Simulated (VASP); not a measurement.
Here is a VASP 6.6.1 calculation.

INCAR

```
SYSTEM = YF3
PREC = Accurate
ENCUT = 520
EDIFF = 1E-6
ISMEAR = 1
SIGMA = 0.15
LREAL = .False.
LASPH = .True.
NELM = 60
ALGO = Fast
ISIF = 2
LWAVE = .False.
LCHARG = .False.
GGA = PE
NBANDS = 24
```

The input KPOINTS:

```
regular mesh
0
Gamma
  4 4 4
  0 0 0
```

Contents of POSCAR:

```
YF3
1.0
    4.1327060000      0.0446230000      0.0029430000
    0.0446230000      4.2457980000     -0.0916320000
    0.0029430000     -0.0916320000      4.1602040000
F Y
3 1
Direct
    0.4794368800     -0.0031716984      0.9921372577
    1.0016569176      0.4619099620      0.0189052886
    0.0057887385      0.9895550337      0.4892733315
    0.9811122603      0.9816711487      0.9882308842
```

Potentials or basis: VASP PAW PBE potentials, release 64 (F, Y_sv).

Command:

```sh
$ cat potpaw_PBE.64/F/POTCAR potpaw_PBE.64/Y_sv/POTCAR > POTCAR
$ mpirun -np 1 vasp_std > vasp.out
```

Predict the band gap on the k mesh.

7.39 eV, indirect (least direct gap 7.73 eV).

Estimate the largest force.

1.545 eV/Å.

Predict the pressure.

13.8 GPa.

Forces in eV/Å, atoms in the order of the input:
```
F    0.352 -0.087 -0.029
F   -0.063  1.544 -0.026
F   -0.005 -0.081  0.067
Y   -0.284 -1.376 -0.012
```

Caveat: forces of over 1 eV/Å show positions far from the minimum, so gaps and moduli don't describe the material at rest. A hybrid or GW would open this gap; PBE tends to underestimate it.

Cost: the PBE single point behind this (4 atoms in its input) needed 27 s of wall time on one MPI rank of Intel Xeon 6975P-C (Granite Rapids). The host was shared with other jobs, which can slow a run.
